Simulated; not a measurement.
# Cu3AsSe4: reading a single point

```
Cu As Se
1.0
     7.80668    0.00000    0.00000
     0.00000    6.78329    0.00000
     0.00000    0.00000    6.48607
Cu As Se
6 2 8
Direct
  0.00000 0.15140 0.49830
  0.50000 0.84860 0.99830
  0.24660 0.32550 0.98660
  0.25340 0.67450 0.48660
  0.75340 0.32550 0.98660
  0.74660 0.67450 0.48660
  0.00000 0.82680 0.00000
  0.50000 0.17320 0.50000
  0.00000 0.82260 0.64540
  0.50000 0.17740 0.14540
  0.00000 0.14360 0.11660
  0.50000 0.85640 0.61660
  0.25980 0.33640 0.61880
  0.24020 0.66360 0.11880
  0.74020 0.33640 0.61880
  0.75980 0.66360 0.11880
```

The numbers come from plane-wave PAW DFT: r2SCAN, no spin polarisation, 500 eV, 5×5×5 Γ-centred k points, fermi-dirac occupations (width 0.1 eV). Nothing was relaxed.

- Formation energy: -0.14 eV an atom against the elements' usual phases (free molecules for gases, crystals otherwise, with no correction for O₂ or N₂), so it is bound against them; other compounds may still compete. Relaxing would lower it.
- Electronic structure: Counting bands on this mesh leaves a gap of 0.17 eV, but it is narrow, so a finer mesh and a narrower smearing would have to settle it.
- Contacts: As–Se at 2.28 Å: least valence density 0.76 e/Å³ and ELF 0.74 there. Cu–Se at 2.39 Å: least valence density 0.46 e/Å³ and ELF 0.26 there. These are pseudo-fields; inside the PAW spheres they differ from the all-electron ones.
- Forces: The largest is on Se11 (and as large on other atoms): 1.61 eV/Å, components (0.00, 1.44, 0.72). It makes 173° with the line to a nearest neighbour, As7 at 2.28 Å, pointing away from it.
- Stress: The pressure is 1.2 GPa (compression positive), so with the atoms held at these fractions the cell would first expand; the forces are large, so a full relaxation may end otherwise.

Origin: a known structure type with other elements, at an estimated volume, so it need not be a known compound. Caveats: atoms or cell far from equilibrium; the gap is not wide against the smearing.

Time and hardware: the run behind this (16 atoms in its input) took 9.2 min on one thread (processor not recorded). The program was a development build.
